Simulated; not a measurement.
Computed with an electronic-structure code, DFT PBE, scalar-relativistic, plane waves, PAW. Settings: cutoff 420 eV, Γ-centred meshes spaced at most about 0.3 Å⁻¹, and about 0.25 Å⁻¹ or finer for metals (2π included), Gaussian smearing. No spin polarisation.

Temperature and zero-point effects are left out.

Two relaxed structures of Ga₃As₄Se:

A.

```cif
data_structure
_symmetry_space_group_name_H-M 'Pm-3m'
_symmetry_Int_Tables_number 221
_cell_length_a 5.4318
_cell_length_b 5.4318
_cell_length_c 5.4318
_cell_angle_alpha 90.000
_cell_angle_beta 90.000
_cell_angle_gamma 90.000
_cell_volume 160.26
loop_
_atom_site_label
_atom_site_type_symbol
_atom_site_symmetry_multiplicity
_atom_site_Wyckoff_symbol
_atom_site_fract_x
_atom_site_fract_y
_atom_site_fract_z
_atom_site_occupancy
Ga1 Ga 3 d 0.50000 0.00000 0.00000 1
As1 As 3 c 0.00000 0.50000 0.50000 1
As2 As 1 b 0.50000 0.50000 0.50000 1
Se1 Se 1 a 0.00000 0.00000 0.00000 1
```

B.

```cif
data_structure
_symmetry_space_group_name_H-M 'P3m1'
_symmetry_Int_Tables_number 156
_cell_length_a 4.0299
_cell_length_b 4.0299
_cell_length_c 14.5663
_cell_angle_alpha 90.000
_cell_angle_beta 90.000
_cell_angle_gamma 120.000
_cell_volume 204.87
loop_
_atom_site_label
_atom_site_type_symbol
_atom_site_symmetry_multiplicity
_atom_site_Wyckoff_symbol
_atom_site_fract_x
_atom_site_fract_y
_atom_site_fract_z
_atom_site_occupancy
Ga1 Ga 1 b 0.33333 0.66667 0.07282 1
Ga2 Ga 1 c 0.66667 0.33333 0.30096 1
Ga3 Ga 1 a 0.00000 0.00000 0.52982 1
As1 As 1 b 0.33333 0.66667 0.24245 1
As2 As 1 c 0.66667 0.33333 0.47164 1
As3 As 1 a 0.00000 0.00000 0.70278 1
As4 As 1 b 0.33333 0.66667 0.77457 1
Se1 Se 1 a 0.00000 0.00000 0.00297 1
```

Problem. Which is lower in energy, and by how much?

Solution. B is lower, by 138 meV/atom. A has space group Pm-3m (No. 221), 20.0 Å³/atom and no gap on its mesh; B has space group P3m1 (No. 156), 25.6 Å³/atom and no gap. Counting As or Se atoms around Ga (for each partner element, those within 1.25 times its shortest distance or 1.15 times the sum of covalent radii, where it is the nearest in units of that sum or under 1.3), A has Ga 6 and B has Ga 4. B holds As–As nets (shortest 2.55 Å); in A the shortest As–As distance is 2.72 Å, near bonding range too. In A, around Ga lie 2 Se at 2.72 Å and 4 As at 2.72 Å; As on a site of symmetry 4/mmm is surrounded by 2 As at 2.72 Å and 4 Ga at 2.72 Å; around Se lie 6 Ga at 2.72 Å; 1 more site not described. In B, Ga on its first site has 1 As at 2.47 Å and 3 Se at 2.54 Å; around As on its first site lie 4 Ga at 2.47–2.48 Å; around Se lie 3 Ga at 2.54 Å; 5 more sites not described. Both come from invented guesses.

No dispersion correction is applied, so the spacing and binding between layers, chains or molecules are poorly described (P3m1), and this can change margins and order among such cells. In Pm-3m, P3m1 an odd number of electrons in the primitive cell allows no gap without spin; a larger cell or a magnetic state could open one. Cells relaxed within their symmetry can be saddle points.
